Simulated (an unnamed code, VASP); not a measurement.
Given: the input of a run of VASP 6.6.1 on CuO.

The input INCAR:

```
PREC = Accurate ; ENCUT = 520
EDIFF = 1E-6 ; ISMEAR = -1
SIGMA = 0.05 ; LREAL = F
LASPH = T ; NELM = 80
ALGO = Normal ; ISIF = 2
LWAVE = F ; LCHARG = F
GGA = PS ; NBANDS = 25
```

Contents of KPOINTS:

```
Automatic mesh
0
Gamma
  9 9 5
```

POSCAR

```
CuO
1.0
    3.2209030567      0.0000000000      0.0000000000
   -1.6104515235      2.7893838657      0.0000000000
    0.0000000000      0.0000000000      5.2750955479
Cu O
2 2
Direct
    0.6666666667      0.3333333333      0.0000000000
    0.3333333333      0.6666666667      0.5000000000
    0.6666666667      0.3333333333      0.6252000000
    0.3333333333      0.6666666667      0.1252000000
```

Potentials or basis: VASP PAW PBE potentials, release 64 (Cu, O).

Launch:

```bash
$ cat potpaw_PBE.64/Cu/POTCAR potpaw_PBE.64/O/POTCAR > POTCAR
$ mpirun -np 1 vasp_std > vasp.out
```

Task: Translate it to the unnamed code. Potentials there: unnamed-code PAW.

Result: As run (the cutoff follows the program's own potentials):

The input input.yaml:

```yaml
crystal:
  lattice:
    - [3.2209030567, 0.0, 0.0]
    - [-1.6104515235, 2.7893838657, 0.0]
    - [0.0, 0.0, 5.2750955479]
  atoms:
    - { symbol: Cu, position: [0.6666666667, 0.3333333333, 0.0] }
    - { symbol: Cu, position: [0.3333333333, 0.6666666667, 0.5] }
    - { symbol: O, position: [0.6666666667, 0.3333333333, 0.6252] }
    - { symbol: O, position: [0.3333333333, 0.6666666667, 0.1252] }
hamiltonian:
  xc: pbesol
  pseudopotentials: { kind: paw }
kpoints:
  mp_grid: { grid: [9, 9, 5] }
scf:
  occupations: { method: fermi_dirac, width: 0.05 }
output:
  forces: true
  stress: true
  eigenvalues: true
```

Potentials or basis: unnamed-code PAW.

Command:

```console
$ dft run input.yaml --threads 2 --pin off --max-ram 5632MiB --backend cpu --events-out ev --progress --plain --runs-dir out
```

Both were run:

|  | VASP | unnamed code | unnamed code less VASP |
| --- | --- | --- | --- |
| gap on the k mesh at the Fermi level (eV) | none | none | - |
| pressure (GPa) | -8.6 | -9.2 | -0.64 |
| largest component of the traceless stress (GPa) | 1.24 | 1.29 | +0.042 |
| rms of the force components (eV/Å) | 0.056 | 0.057 | +0.0013 |

Atom by atom the forces differ by 0.001 eV/Å (rms over components). A gap of «none» marks a metal or a gap that the smearing closes. The two sets of potentials don't hold the same shells in valence.

Caveats: the run has no spin polarisation; semilocal functionals often make such compounds metallic where correlation or magnetic order opens a gap, which also shifts bond lengths; the PAW data sets were made with another functional, which shifts forces and pressure a little (VASP); the pressure holds a Pulay correction of +0.7 GPa for the finite cutoff (unnamed code); the PAW data sets come from PBE, with cores solved anew for the run's functional, which leaves a small shift of forces and pressure (unnamed code).

Time and hardware:

|  | VASP | unnamed code |
| --- | --- | --- |
| wall time | not given | 1.9 s |
| run on | 1 core | 2 threads |
| processor | Intel Xeon 6975P-C (Granite Rapids) | Arm Neoverse V2 |
| launch command | `mpirun -np 1 vasp_std > vasp.out` | `dft run input.yaml --threads 2 --pin off --max-ram 5632MiB --backend cpu --events-out ev --progress --plain --runs-dir out` |

Each run was timed once on a host shared with other jobs, which can slow it. A run may also have computed things that aren't shown. The unnamed code was a development build.
